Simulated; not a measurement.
A crystal in the fcc structure was computed with r²SCAN (all-electron LAPW, point nucleus), no spin polarisation, no spin–orbit coupling, Fermi–Dirac smearing of 0.1 eV, k-spacing 0.18 to 0.19 Å⁻¹. It has a₀ = 5.217 Å and B₀ = 18.8 GPa.

Q: Which is it?
A. In
B. Re
C. Pb
D. Lu
E. Yb

A: E. The five: Yb 5.217 Å, 18.8 GPa; In 4.716 Å, 42 GPa; Lu 4.888 Å, 41 GPa; Pb 5.003 Å, 43 GPa; Re 3.893 Å, 386 GPa.

Model structures, not the usual forms at ambient conditions (metastable or hypothetical): In, Lu, Re. Spin–orbit coupling is left out, which matters for 6p elements such as Tl, Pb and Bi. Semilocal functionals place the filled 4f shell of Yb metal too near the Fermi level and overbind it.
